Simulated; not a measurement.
# LaSe (rocksalt): zero-pressure volume and bulk modulus with PBE + D3(BJ)

The task here is to estimate one member of a computed series from the others.

Program: an electronic-structure code. Level of theory: DFT PBE + D3(BJ), scalar-relativistic, plane waves, PAW. These are calculated values, not measurements.

3 further runs of the same task are left out: 2 for a known fault of the program, 1 that didn't finish.

## The structure to begin with

Symmetry: Fm-3m, No. 225, cubic system. The conventional cell has a = 6.048 Å, b = 6.048 Å, c = 6.048 Å, α = 90.00°, β = 90.00°, γ = 90.00°. La (site symmetry m-3m) is surrounded by 6 Se at 3.02 Å. Se (site symmetry m-3m) is surrounded by 6 La at 3.02 Å.

As a file:

```
La Se
1.0
     0.00000    3.02400    3.02400
     3.02400    0.00000    3.02400
     3.02400    3.02400    0.00000
La Se
1 1
Direct
  0.50000 0.50000 0.50000
  0.00000 0.00000 0.00000
```

At PBE, an earlier run found 2.03 GPa for this cell of 27.653 Å³/atom (6×6×6 mesh), a metal on this mesh.

The first run:

Contents of input.yaml:

```yaml
crystal:
  lattice:
    - [0.0, 3.0240000793, 3.0240000793]
    - [3.0240000793, 0.0, 3.0240000793]
    - [3.0240000793, 3.0240000793, 0.0]
  atoms:
    - { symbol: La, position: [0.5, 0.5, 0.5] }
    - { symbol: Se, position: [0.0, 0.0, 0.0] }
basis:
  ecutwfc: 420
  ecutrho_ratio: 4
kpoints:
  mp_grid: { grid: [6, 6, 6] }
hamiltonian:
  xc: pbe
  dispersion: d3bj
scf:
  occupations: { method: gaussian, width: 0.05 }
output:
  forces: true
  stress: true
  eigenvalues: true
```

Started as:

```
$ dft run input.yaml --threads 4 --pin off --max-ram 6144MiB --backend cpu --events-out ev --progress --plain --runs-dir out
```

Among the steps run: At the given cell; Stepping to 27.543 Å³/atom; Stepping to 27.439 Å³/atom; Volume × 0.98 of the new zero; Volume × 1.02 of the new zero; Volume × 0.96 of the new zero; Volume × 1.04 of the new zero.

One table of the session follows, with a row left open; its other results are not shown here.

| volume (Å³/atom) | energy (meV/atom) | pressure (GPa) |
| --- | --- | --- |
| 26.341 | 11.05 | 3.37 |
| 26.890 | 2.64 | 1.59 |
| 27.439 | 0.00 | 0.00 |
| 27.987 | ? | ? |
| 28.536 | 9.61 | -2.69 |

Q: Estimate the row for volume (Å³/atom) = 27.987 from the others.

Worked estimate for «energy (meV/atom)». A straight line through the neighbours (27.439, 0.00) and (28.536, 9.61) gives 0.00 + (9.61 − 0.00) × (27.987 − 27.439) / (28.536 − 27.439) = 4.80; a parabola fitted to 3 rows on both sides gives 2.32.

The run gave: energy (meV/atom): 2.50; pressure (GPa): -1.42. In «energy (meV/atom)» the line misses by +2.30 and the parabola by -0.18.

volume (Å³/atom), energy (meV/atom) and a bar:
```
    26.34       11.0 ##############################
    26.89        2.6 #######
    27.44        0.0 
    27.99        2.5 #######
    28.54        9.6 ##########################
```

Timing: 8 of the runs behind this (inputs of 2 atoms) took 0.36 to 0.39 s of wall time each (median 0.36 s), on 4 threads of Intel Xeon Platinum 8488C (Sapphire Rapids). Among them: PBE single point, 0.36 s. The hosts were shared with other jobs. The program was a development build.
